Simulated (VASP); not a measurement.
# CdI2 (P-3m1) in VASP: a series of runs

The runs below take CdI2 through single point, with r2SCAN+D3(BJ).

All numbers are computed with VASP 6.6.1; they aren't measurements. Logs are shortened: lines on timing, memory, paths and dates and some standing lists are left out, and cuts for length are marked.

## 1. The cell of the first run

The structure is trigonal, space group P-3m1 (No. 164). The conventional cell has a = 4.280 Å, b = 4.280 Å, c = 6.882 Å, α = 90.00°, β = 90.00°, γ = 120.00°. I (site symmetry 3m) has 3 Cd at 3.00 Å within 4.0 Å. Within 4.0 Å of Cd (site symmetry -3m) lie 6 I at 3.00 Å.

## 2. Single point, r2SCAN+D3(BJ)

POSCAR reads:

```
CdI2
1.0
    4.2800000000      0.0000000000      0.0000000000
   -2.1400000000      3.7065887282      0.0000000000
    0.0000000000      0.0000000000      6.8821579486
I Cd
2 1
Direct
    0.3333333333      0.6666666667      0.0026437456
    0.6666666667      0.3333333333      0.4988139803
    0.0000000000      0.0000000000      0.2507288630
```

INCAR.step1 reads:

```
SYSTEM = CdI2
ALGO = Normal ; EDIFF = 1E-5
ENCUT = 550 ; GGA = PE
GGA_COMPAT = .False. ; ISMEAR = 0
LASPH = .True. ; LCHARG = .False.
LREAL = .False. ; LWAVE = .True.
NBANDS = 20 ; NELM = 120
PREC = Accurate ; SIGMA = 0.01
```

INCAR.step2 reads:

```
SYSTEM = CdI2
ALGO = Normal ; EDIFF = 1E-6
ENCUT = 550 ; GGA_COMPAT = .False.
ISIF = 2 ; ISMEAR = 0
ISTART = 1 ; IVDW = 12
LASPH = .True. ; LCHARG = .True.
LELF = .True. ; LMIXTAU = .True.
LREAL = .False. ; LVHAR = .True.
LWAVE = .False. ; METAGGA = R2SCAN
NBANDS = 20 ; NELM = 120
PREC = Accurate ; SIGMA = 0.01
VDW_A1 = 0.49484001 ; VDW_A2 = 5.73083694
VDW_S6 = 1.0 ; VDW_S8 = 0.78981345
```

KPOINTS reads:

```
k-points
0
Gamma
  6 6 4
  0 0 0
```

Potentials or basis: VASP PAW PBE potentials, release 64 (I, Cd).

The run is started by

```sh
$ cat potpaw_PBE.64/I/POTCAR potpaw_PBE.64/Cd/POTCAR > POTCAR
$ cp INCAR.step1 INCAR
$ mpirun -np 1 vasp_std > vasp.out
$ cp INCAR.step2 INCAR
$ mpirun -np 1 vasp_std > vasp.out
```

OUTCAR:

```text
SYSTEM = CdI2
   EDIFF = 1E-6
   ENCUT = 550
   ISIF = 2
   ISMEAR = 0
   ISTART = 1
   IVDW = 12
   LASPH = .True.
   LREAL = .False.
   METAGGA = R2SCAN
   NELM = 120
   PREC = Accurate
 IVDW          = 12

 ion  position               nearest neighbor table
   1  0.333  0.667  0.003-   3 3.00   3 3.00   3 3.00
   2  0.667  0.333  0.499-   3 3.00   3 3.00   3 3.00
   3  0.000  0.000  0.251-   2 3.00   2 3.00   2 3.00   1 3.00   1 3.00   1 3.00

  LATTYP: Found a hexagonal cell.
 ALAT       =     4.2800000000
 C/A-ratio  =     1.6079808291

  Lattice vectors:

 A1 = (   4.2800000000,   0.0000000000,   0.0000000000)
 A2 = (  -2.1400000000,   3.7065887282,   0.0000000000)
 A3 = (   0.0000000000,   0.0000000000,   6.8821579486)

Analysis of symmetry for initial positions (statically):
=====================================================================
 Subroutine PRICEL returns:
 Original cell was already a primitive cell.

 Routine SETGRP: Setting up the symmetry group for a
 hexagonal supercell.

 Subroutine GETGRP returns: Found 12 space group operations
 (whereof  6 operations were pure point group operations)
 out of a pool of 24 trial point group operations.

The static configuration has the point symmetry C_3v.
 The point group associated with its full space group is D_3d.

Analysis of symmetry for dynamics (positions and initial velocities):
=====================================================================
 Subroutine PRICEL returns:
 Original cell was already a primitive cell.

 Routine SETGRP: Setting up the symmetry group for a
 hexagonal supercell.

 Subroutine GETGRP returns: Found 12 space group operations
 (whereof  6 operations were pure point group operations)
 out of a pool of 24 trial point group operations.

The dynamic configuration has the point symmetry C_3v.
 The point group associated with its full space group is D_3d.

 Subroutine INISYM returns: Found 12 space group operations
 (whereof  6 operations are pure point group operations),
 and found     1 'primitive' translations

----------------------------------------------------------------------------------------

                                     Primitive cell

  volume of cell :     109.1799

  direct lattice vectors                    reciprocal lattice vectors
     4.280000000  0.000000000  0.000000000     0.233644860  0.134894923  0.000000000
    -2.140000000  3.706588728  0.000000000     0.000000000  0.269789845  0.000000000
     0.000000000  0.000000000  6.882157949     0.000000000  0.000000000  0.145303262

  length of vectors
     4.280000000  4.280000000  6.882157949     0.269789845  0.269789845  0.145303262

[... 82 lines left out ...]
   LREAL  =      F    real-space projection
   EDIFFG = 0.1E-04   stopping-criterion for IOM
   NSW    =      0    number of steps for IOM
   IBRION =     -1    ionic relax: 0-MD 1-quasi-New 2-CG
   NFREE  =      0    steps in history (QN), initial steepest desc. (CG)
   ISIF   =      2    stress and relaxation
   ISYM   =      2    0-nonsym 1-usesym 2-fastsym
   POTIM  = 0.5000    time-step for ionic-motion
   TEBEG  =    0.0;   TEEND  =   0.0 temperature during run
   PSTRESS=    0.0 pullay stress
   NELECT =      26.0000    total number of electrons
   NUPDOWN=      -1.0000    fix difference up-down
   EMIN   =  10.00;   EMAX   =-10.00  energy-range for DOS
   EFERMI =   0.00;   METHOD = LEGACY
   ISMEAR =     0;   SIGMA  =   0.01  broadening in eV -4-tet -1-fermi 0-gaus
   EFERMI_NEDOS =   21; number of points for ismear=-14 and -15
   IALGO  =     38    algorithm
   IMIX   =      4    mixing-type and parameters
     AMIX     =   0.40;   BMIX     =  1.00
     AMIX_MAG =   1.60;   BMIX_MAG =  1.00
  volume/ion in A,a.u.               =      36.39       245.59
  Fermi-wavevector in a.u.,A,eV,Ry     =   1.014733  1.917567 14.009682  1.029683
  Thomas-Fermi vector in A             =   2.147978
   LORBIT       =      0    0 simple, 1 ext, 2 COOP (PROOUT), +10 PAW based schemes
   METAGGA = R2SCAN    functional components
   LHFCALC =     F    Hartree Fock is set to
   AEXX    =    0.0000 exact exchange contribution
   IVDW    =    12    specifies the selected vdW correction
   LEPSILON=     F    determine dielectric tensor
   LRPA    =     F    only Hartree local field effects (RPA)
 non-spin polarized calculation
 Gauss-broadening in eV      SIGMA  =   0.01
  energy-cutoff  :      550.00
  volume of cell :      109.18
 maximum number of plane-waves:      3225
 NGX is ok and might be reduce to    36
   NGX = 17   NGY = 17   NGZ = 27

 number of electron      25.9999991 magnetization

 Free energy of the ion-electron system (eV)
  ---------------------------------------------------
  ext. energy  EPLUGINS =         0.00000000
  ---------------------------------------------------
  free energy    TOTEN  =       -71.36123111 eV

  energy without entropy =      -71.36123111  energy(sigma->0) =      -71.36123111

 E-fermi :   1.5401     XC(G=0):  -8.9027

 val. band max:        1.4976590065   @ k =   0.0000   0.1667   0.2500
 cond. band min:       4.3420077261   @ k =   0.5000  -0.0000   0.5000
 fundamental gap:      2.8443487195
 Fermi energy:         1.5400605279

 k-point     1 :       0.0000    0.0000    0.0000
  band No.  band energies     occupation
      1     -10.8737      2.00000
      2     -10.1502      2.00000
      3      -6.3087      2.00000
      4      -6.3087      2.00000
      5      -6.1809      2.00000
      6      -6.1074      2.00000
[... 541 lines left out ...]
     19      11.0610      0.00000
     20      11.0610      0.00000

------------------------ aborting loop because EDIFF is reached ----------------------------------------

 Edisp (eV)   -0.45675

 E8    (eV) :    -0.1591

  FORCE on cell =-STRESS in cart. coord.  units (eV):
  Direction    XX          YY          ZZ          XY          YZ          ZX
  --------------------------------------------------------------------------------------
  -------------------------------------------------------------------------------------
  Total      -0.12971    -0.12971     0.08053    -0.00000    -0.00000     0.00000
  in kB      -1.90343    -1.90343     1.18174    -0.00000    -0.00000     0.00000
  external pressure =       -0.88 kB  Pullay stress =        0.00 kB

 VOLUME and BASIS-vectors are now :
 -----------------------------------------------------------------------------
  energy-cutoff  :      550.00
  volume of cell :      109.18
      direct lattice vectors                 reciprocal lattice vectors
     4.280000000  0.000000000  0.000000000     0.233644860  0.134894923  0.000000000
    -2.140000000  3.706588728  0.000000000     0.000000000  0.269789845  0.000000000
     0.000000000  0.000000000  6.882157949     0.000000000  0.000000000  0.145303262

 POSITION                                       TOTAL-FORCE (eV/Angst)
 -----------------------------------------------------------------------------------
     -0.00000      2.47106      0.01819        -0.000000      0.000000     -0.019893
      2.14000      1.23553      3.43292         0.000000     -0.000000      0.019893
      0.00000      0.00000      1.72556         0.000000      0.000000      0.000000
 -----------------------------------------------------------------------------------
    total drift:                                0.000000      0.000000     -0.000015

  FREE ENERGIE OF THE ION-ELECTRON SYSTEM (eV)
  ---------------------------------------------------
  free  energy   TOTEN  =       -71.8179833551 eV

  energy  without entropy=      -71.8179833551  energy(sigma->0) =      -71.81798336
```

OUTCAR.step1:

```text
SYSTEM = CdI2
   EDIFF = 1E-5
   ENCUT = 550
   GGA = PE
   ISMEAR = 0
   LASPH = .True.
   LREAL = .False.
   NELM = 120
[... 775 lines left out ...]
     -0.00000      2.47106      0.01819         0.000000      0.000000     -0.082727
      2.14000      1.23553      3.43292        -0.000000     -0.000000      0.082727
      0.00000      0.00000      1.72556        -0.000000      0.000000      0.000000
 -----------------------------------------------------------------------------------
    total drift:                                0.000000      0.000000     -0.000005

  FREE ENERGIE OF THE ION-ELECTRON SYSTEM (eV)
  ---------------------------------------------------
  free  energy   TOTEN  =        -5.5054777533 eV

  energy  without entropy=       -5.5054777533  energy(sigma->0) =       -5.50547775
```

OSZICAR.step1:

```text
N       E                     dE             d eps       ncg     rms          rms(c)
DAV:   1     0.159518847206E+03    0.15952E+03   -0.11570E+04   960   0.115E+03
DAV:   2     0.389822212762E+01   -0.15562E+03   -0.15044E+03  1144   0.247E+02
DAV:   3    -0.568724760411E+01   -0.95855E+01   -0.95503E+01  1164   0.610E+01
DAV:   4    -0.584393894907E+01   -0.15669E+00   -0.15667E+00  1280   0.742E+00
DAV:   5    -0.584529010998E+01   -0.13512E-02   -0.13511E-02  1144   0.733E-01    0.610E+00
DAV:   6    -0.553162586390E+01    0.31366E+00   -0.56059E-01  1024   0.750E+00    0.514E+00
DAV:   7    -0.550548746800E+01    0.26138E-01   -0.18948E-01  1076   0.265E+00    0.215E+00
DAV:   8    -0.550552988827E+01   -0.42420E-04   -0.23901E-02  1060   0.165E+00    0.406E-01
DAV:   9    -0.550544993651E+01    0.79952E-04   -0.25512E-03  1136   0.528E-01    0.126E-01
DAV:  10    -0.550546779876E+01   -0.17862E-04   -0.31319E-04  1076   0.176E-01    0.367E-02
DAV:  11    -0.550547775332E+01   -0.99546E-05   -0.35919E-05  1088   0.500E-02
   1 F= -.55054778E+01 E0= -.55054778E+01  d E =-.521231E-13
```

Wall time 4.7 min (1 thread of Intel Xeon Platinum 8488C (Sapphire Rapids), shared host); peak memory 0.29 GiB.

What came out:

| Property | Result |
| --- | --- |
| Free energy | -71.8180 eV |
| Pressure | -0.1 GPa |
| Largest force | 0.020 eV/Å |
| Band gap on the k mesh | 2.84 eV, indirect (least direct gap 3.11 eV) |
| Dispersion energy per atom | -0.152 eV |

Forces on the atoms (eV/Å):
```
I    0.000  0.000 -0.020
I    0.000  0.000  0.020
Cd   0.000  0.000  0.000
```

Levels at points of the mesh, in eV from the valence-band top:
```tsv
k point	band 10	band 11	band 12	band 13	band 14	band 15	band 16	band 17
(0.00, 0.00, 0.00)	-0.29	-0.15	-0.15	-0.07	3.04	5.04	6.87	6.87
(0.50, 0.00, 0.00)	-1.90	-1.50	-0.63	-0.11	3.08	5.63	6.44	7.10
(0.00, 0.00, 0.50)	-0.41	-0.41	-0.01	-0.01	4.06	5.11	6.67	6.67
(0.50, 0.00, 0.50)	-1.30	-1.14	-0.45	-0.42	2.84	5.52	6.44	7.14
```

Caveat: the PAW data sets were made with another functional, which shifts forces and pressure a little; spin-orbit coupling is left out, which moves the levels of the heavy elements.

## 3. Single point, r2SCAN+D3(BJ)

This run uses another cell than the first one, of 36.28 Å³/atom, 0.997 times its volume.

POSCAR reads:

```
CdI2
1.0
    4.2800000000      0.0000000000      0.0000000000
   -2.1400000000      3.7065887282      0.0000000000
    0.0000000000      0.0000000000      6.8600000000
I Cd
2 1
Direct
    0.3333333333      0.6666666667      0.0000000000
    0.6666666667      0.3333333333      0.5014577259
    0.0000000000      0.0000000000      0.2507288630
```

INCAR.step1 reads:

```
PREC = Accurate ; ENCUT = 550
ISMEAR = 0 ; SIGMA = 0.01
LREAL = False ; LASPH = True
NELM = 120 ; NBANDS = 20
GGA = PE ; ALGO = Normal
EDIFF = 1E-5 ; LWAVE = True
LCHARG = False ; GGA_COMPAT = False
```

INCAR.step2 reads:

```
PREC = Accurate ; ENCUT = 550
EDIFF = 1E-6 ; ISMEAR = 0
SIGMA = 0.01 ; LREAL = False
LASPH = True ; NELM = 120
ALGO = Normal ; ISIF = 2
LWAVE = False ; LCHARG = True
METAGGA = R2SCAN ; LMIXTAU = True
IVDW = 12 ; VDW_S6 = 1.0
VDW_S8 = 0.78981345 ; VDW_A1 = 0.49484001
VDW_A2 = 5.73083694 ; LELF = True
LVHAR = True ; NBANDS = 20
ISTART = 1 ; GGA_COMPAT = False
```

KPOINTS reads:

```
Automatic mesh
0
Gamma
  6 6 4
```

Potentials or basis: VASP PAW PBE potentials, release 64 (I, Cd).

The run is started by

```sh
$ cat potpaw_PBE.64/I/POTCAR potpaw_PBE.64/Cd/POTCAR > POTCAR
$ cp INCAR.step1 INCAR
$ mpirun -np 1 vasp_std > vasp.out
$ cp INCAR.step2 INCAR
$ mpirun -np 1 vasp_std > vasp.out
```

Run time: 4.2 min. Hardware: 1 thread of Intel Xeon Platinum 8488C (Sapphire Rapids), shared host; peak memory 0.3 GiB.

It converged, with:

- Free energy: -71.8172 eV
- Pressure: -0.3 GPa
- Largest force: 0.061 eV/Å
- Band gap on the k mesh: 2.81 eV, indirect (least direct gap 3.06 eV)
- Dispersion energy per atom: -0.153 eV

Forces on the atoms (eV/Å):
```
I    0.000  0.000  0.061
I    0.000  0.000 -0.061
Cd   0.000  0.000  0.000
```

Stress tensor (GPa, compression positive):
```
-0.35  0.00  0.00
 0.00 -0.35  0.00
 0.00  0.00 -0.12
```

Levels at points of the mesh, in eV from the valence-band top:
```tsv
k point	band 10	band 11	band 12	band 13	band 14	band 15	band 16	band 17
(0.00, 0.00, 0.00)	-0.28	-0.16	-0.16	-0.06	3.00	5.05	6.89	6.89
(0.50, 0.00, 0.00)	-1.93	-1.49	-0.66	-0.11	3.06	5.61	6.40	7.06
(0.00, 0.00, 0.50)	-0.42	-0.42	-0.01	-0.01	4.06	5.11	6.67	6.67
(0.50, 0.00, 0.50)	-1.27	-1.13	-0.46	-0.44	2.81	5.49	6.41	7.15
```

Caveat: the PAW data sets were made with another functional, which shifts forces and pressure a little; spin-orbit coupling is left out, which moves the levels of the heavy elements. A k mesh can miss the band edges.
